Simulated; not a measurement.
Theory: DFT PBE, scalar-relativistic, plane waves, PAW. All cells share a 420 eV cutoff and Γ-centred k meshes spaced at most about 0.3 Å⁻¹ (2π included). No spin polarisation in the final relaxations.

All energies are static (0 K, no zero-point motion).

Compare these two cells of HfSn2Se6, each relaxed at this level.

A.

```cif
data_structure
_symmetry_space_group_name_H-M 'R-3:H'
_symmetry_Int_Tables_number 148
_cell_length_a 6.6869
_cell_length_b 6.6869
_cell_length_c 21.5537
_cell_angle_alpha 90.000
_cell_angle_beta 90.000
_cell_angle_gamma 120.000
_cell_volume 834.64
loop_
_atom_site_label
_atom_site_type_symbol
_atom_site_symmetry_multiplicity
_atom_site_Wyckoff_symbol
_atom_site_fract_x
_atom_site_fract_y
_atom_site_fract_z
_atom_site_occupancy
Hf1 Hf 3 a 0.00000 0.00000 0.00000 1
Sn1 Sn 6 c 0.33333 0.66667 0.33327 1
Se1 Se 18 f 0.33612 0.33313 0.25974 1
```

B.

```cif
data_structure
_symmetry_space_group_name_H-M 'P-3m1'
_symmetry_Int_Tables_number 164
_cell_length_a 3.8376
_cell_length_b 3.8376
_cell_length_c 21.1522
_cell_angle_alpha 90.000
_cell_angle_beta 90.000
_cell_angle_gamma 120.000
_cell_volume 269.78
loop_
_atom_site_label
_atom_site_type_symbol
_atom_site_symmetry_multiplicity
_atom_site_Wyckoff_symbol
_atom_site_fract_x
_atom_site_fract_y
_atom_site_fract_z
_atom_site_occupancy
Hf1 Hf 1 a 0.00000 0.00000 0.00000 1
Sn1 Sn 2 c 0.00000 0.00000 0.33283 1
Se1 Se 2 d 0.33333 0.66667 0.07317 1
Se2 Se 2 d 0.33333 0.66667 0.40874 1
Se3 Se 2 d 0.33333 0.66667 0.74308 1
```

Task: Which placement of the atoms is lower in energy, and by how much?

Result: B is lower, by 60 meV/atom. The two share one framework of sites and differ in which element sits where. A has Hf and Sn ordered on cadmium iodide sites, space group R-3 (No. 148), 30.9 Å³/atom and a gap of 0.35 eV on its mesh; B has Hf and Sn ordered on cadmium iodide sites, space group P-3m1 (No. 164), 30.0 Å³/atom and a gap of 0.45 eV. Counting Se atoms around Hf and Sn (those within 1.25 times the shortest such distance or 1.15 times the sum of covalent radii), A and B both have Hf 6, Sn 6. In A, around Hf lie 6 Se at 2.72 Å; around Sn lie 6 Se at 2.74 Å; Se is surrounded by 1 Hf at 2.72 Å and 2 Sn at 2.74 Å. In B, Hf is surrounded by 6 Se at 2.70 Å; Sn is surrounded by 6 Se at 2.74 Å; around Se on its first site lie 3 Hf at 2.70 Å; 2 more sites not described. Both come from invented guesses.

No dispersion correction is applied, so the spacing and binding between layers, chains or molecules are poorly described (R-3, P-3m1), and this can change margins and order among such cells. These runs have no spin–orbit coupling, which can matter for Hf. Kohn–Sham gaps at this level usually fall short of measured ones. Cells relaxed within their symmetry can be saddle points.

Time and hardware: of two of the runs behind this (PBE cell relaxation; inputs of 9 atoms), the shorter took 2.1 min of wall time and the longer 8 min, on one thread of Intel Xeon at 2.7 GHz. Launch command: `dft run input.yaml --threads 1 --pin off --max-ram 2560MiB --backend cpu --events-out ev --progress --plain --runs-dir out`. The hosts were shared with other jobs. The program was a development build.
